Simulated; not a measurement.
Write the native input for the program that does the following.

- Task: single point
- Functional: PBEsol
- Potentials or basis: built-in PAW
- Cutoff: 420 eV (not typed: the program's choice for these potentials)
- k mesh: 5 × 5 × 3
- Occupations: gaussian, width 0.05 eV
- Spin: collinear spin, ferromagnetic start
- Starting moments: [0.5, 0.0, 0.0] μB
- Hubbard terms: Nb d U = 8 eV
- Hubbard projectors: ortho-atomic (the default)
- Double counting: fll (the default)

Crystal: NbTe2.

```xyz
3
Lattice="4.0629 0.0000 0.0000 -2.0314 3.5186 0.0000 0.0000 0.0000 6.5543" Properties=species:S:1:pos:R:3 pbc="T T T"
Nb    0.0000    0.0000    0.0000
Te    0.0000    2.3457    1.6517
Te    2.0314    1.1729    4.9026
```

Measurements of this composition are mostly on another form, of space group No. 12.

These files were run (other wordings do the same):

input.yaml

```yaml
crystal:
  lattice:
    - [4.06289931, 0.0, 0.0]
    - [-2.03144965, 3.51857401, 0.0]
    - [0.0, 0.0, 6.55429983]
  atoms:
    - { symbol: Nb, position: [0.0, 0.0, 0.0], spin: 0.5 }
    - { symbol: Te, position: [0.3333333333, 0.6666666667, 0.252] }
    - { symbol: Te, position: [0.6666666667, 0.3333333333, 0.748] }
hamiltonian:
  xc: pbesol
  pseudopotentials: { kind: paw }
  hubbard: { sites: [{ species: Nb, l: d, u_eff: 8.0 }] }
magnetization:
  spin_polarized: true
kpoints:
  mp_grid: { grid: [5, 5, 3] }
scf:
  occupations: { method: gaussian, width: 0.05 }
output:
  forces: true
  stress: true
  eigenvalues: true
```

Potentials or basis: built-in PAW.

The run is started by

```bash
$ dft run input.yaml --threads 2 --pin off --max-ram 5632MiB --backend cpu --events-out ev --progress --plain --runs-dir out
```

It gave:

```
Pressure               : 2.8 GPa
Largest force          : 0.646 eV/Å
Band gap on the k mesh : none (metal or under the smearing width)
Net moment             : 1.72 μB per cell
Absolute moment        : 3.03 μB per cell
Site moments           : Nb +1.82; Te -0.22 μB
```

Caveat: the magnetic or orbital state may not be the lowest; this functional lacks dispersion, which binds the layers, so the pressure and a relaxed spacing across them are unreliable; the PAW data sets come from PBE, with cores solved anew for the run's functional, which leaves a small shift of forces and pressure; the U is typed as a test and isn't derived for this compound.

Wall time 22 s on 2 threads of Arm Neoverse V2, on a shared host, peak memory 0.61 GiB.
